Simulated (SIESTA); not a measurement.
Crystal: MnCl2.

```
Mn Cl
1.0
     0.00000    3.16372    3.16372
     3.16372    0.00000    3.16372
     3.16372    3.16372    0.00000
Mn Cl
1 2
Direct
  0.00000 0.00000 0.00000
  0.25000 0.25000 0.25000
  0.75000 0.75000 0.75000
```

The cell comes from a database or a generator and needn't be the stable form of this composition.

Base run:

- Program: SIESTA 5.4.2
- Functional: LDA
- Potentials or basis: PseudoDojo 0.4 standard (LDA files)
- Basis: DZP (energy shift 0.002 Ry)
- Grid cutoff: 800 Ry
- Energy shift: 0.002 Ry
- k mesh: 6 × 6 × 6
- Occupations: fermi-dirac, width 0.05 eV
- Spin: collinear spin, ferromagnetic start
- Starting moments: [4.0, 0.0, 0.0] μB
- Hubbard terms: Mn d U = 4 eV

Its results: band gap on the k mesh 3.06 eV, indirect (least direct gap 3.18 eV); pressure -2.3 GPa; net moment 5.00 μB per cell; site moments Mn +4.95; Cl +0.03 μB.

Problem. The run is repeated on the same cell with these changes: hubbard terms from Mn d U = 4 eV to Mn d U = 6 eV; hubbard projector method from 2 to 1. What comes out?

Solution. Band gap on the k mesh 3.06 eV, indirect (least direct gap 3.65 eV); pressure -1.3 GPa; net moment 5.00 μB per cell; site moments Mn +5.00; Cl -0.00 μB.

Caveats: semicore shells carry a single zeta, which can move pressures by several GPa and volumes by a few percent; the basis of atomic orbitals isn't converged, which shifts pressures, moduli and gaps; a cell with one magnetic atom can't hold antiferromagnetic order, which such compounds often take.

A k mesh can miss the band edges.

Not every run made on this cell is shown here.

Time and hardware: of two timed runs behind this (inputs of 3 atoms), the shorter took 52 s of wall time and the longer 98 s, on one thread of Intel Xeon Platinum 8581C (Emerald Rapids). Of these: LDA+U single point, 98 s. Launch command of the longer: `siesta MnCl2.fdf > MnCl2.out 2>&1`. The hosts were shared, so the times are rough.
